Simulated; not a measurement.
# Polymorphs of BeZn2TeS2

Theory: DFT PBE, scalar-relativistic, plane waves, PAW. Settings: cutoff 420 eV, Γ-centred meshes spaced at most about 0.3 Å⁻¹, and about 0.25 Å⁻¹ or finer for metals (2π included), Gaussian smearing. No spin polarisation.

Formation energies are uncorrected and refer to the elements' standard structures at the same level.

All energies are static (0 K, no zero-point motion). The comparison covers the computed candidates alone. Weakly bound directions are ill-defined at this level, which has no dispersion term (P-4m2 at 28.4 Å³/atom, P-6m2, P-4m2 at 27.3 Å³/atom), and this can change margins and order among such cells. Spin–orbit coupling, which can matter for Te, is left out. The zero gap of P-4m2 at 28.4 Å³/atom, P6/mmm, P-4m2 at 27.3 Å³/atom may come from the functional, which often closes small gaps. The reference forms of S and Te are held partly by dispersion forces, which this level lacks.

Invented guesses were relaxed alike, and ends that match in structure were merged. ΔE counts from the first row. Coordination counts S or Te atoms around Be and Zn (for each partner element, those within 1.25 times its shortest distance or 1.15 times the sum of covalent radii, where it is the nearest in units of that sum or under 1.3; the shortest distance is added where it is long for a bond). The ends were matched against large subsets of the Crystallography Open Database and the Materials Project, so a missing match doesn't prove that a structure is unreported.

| # | reached from | type and space group | atoms | Å³/atom | coordination | ΔE (meV/atom) | gap on mesh (eV) | in databases |
| --- | --- | --- | --- | --- | --- | --- | --- | --- |
| 1 | Li2MgCdP2 type (P-4m2) | P-4m2 (No. 115) | 6 | 28.4 | Be 4, Zn 4 | 0 | 0.00 | no match |
| 2 | random cell | P-6m2 (No. 187) | 6 | 25.6 | Be 2, Zn 3 | 253 | 0.00 | no match |
| 3 | LaAl2BRu2 type (P4/mmm) | P4/mmm (No. 123) | 6 | 18.1 | Be 6, Zn 8 | 418 | 0.00 | no match |
| 4 | random cell | P6/mmm (No. 191) | 6 | 17.6 | Be 2, Zn 2 | 772 | 0.00 | no match |
| 5 | Pr2FeSi2Ru type (P-4m2) | P-4m2 (No. 115) | 6 | 27.3 | Be 4 from 2.5 Å, Zn 1 from 3.0 Å | 923 | 0.00 | no match |
| 6 | random cell | P4/mmm (No. 123) | 6 | 22.7 | Be 4 from 3.9 Å, Zn 4 | 982 | 0.00 | no match |

The lowest: Space group P-4m2 (No. 115), tetragonal, a = 3.817 Å, c = 11.697 Å. Be has 4 S at 2.30 Å and 4 Zn at 2.70 Å; Zn on its first site has 4 S at 2.30 Å and 4 Be at 2.70 Å; Zn on its second site is surrounded by 4 Te at 2.70 Å; Te has 4 Zn at 2.70 Å; around S lie 2 Be at 2.30 Å and 2 Zn at 2.30 Å. Its energy over the elements is −0.41 eV/atom. Whether it is stable depends on the other phases of the system, which aren't compared here. An observed structure of this formula, if there is one, may be missing.

Space group P-4m2 (No. 115). a = 3.817 Å, b = 3.817 Å, c = 11.697 Å, α = 90.00°, β = 90.00°, γ = 90.00°
```tsv
atom	site	symmetry	x	y	z
Be	1a	-4m2	0.0000	0.0000	0.0000
Zn	1b	-4m2	0.5000	0.5000	0.0000
Zn	1d	-4m2	0.0000	0.0000	0.5000
Te	1c	-4m2	0.5000	0.5000	0.5000
S	2g	2mm.	0.5000	0.0000	0.8906
```

The second: Space group P-6m2 (No. 187), hexagonal, a = 3.708 Å, c = 12.897 Å. Be has 2 S at 2.14 Å and 6 Zn at 2.48 Å; Zn has 3 S at 2.32 Å, 3 Be at 2.48 Å and 1 Zn at 2.50 Å; around Te lie 6 Te at 3.71 Å and 2 S at 4.30 Å; S is surrounded by 1 Be at 2.14 Å, 3 Zn at 2.32 Å, 6 S at 3.71 Å, 3 Zn at 4.01 Å, 6 Be at 4.28 Å, 1 S at 4.29 Å and 1 Te at 4.30 Å. Counting S or Te atoms around Be and Zn, the first has Be 4, Zn 4 and the second has Be 2, Zn 3. Cells relaxed within their symmetry can be saddle points. Some candidate types were left out of the draw beforehand, so a known form may be missing.
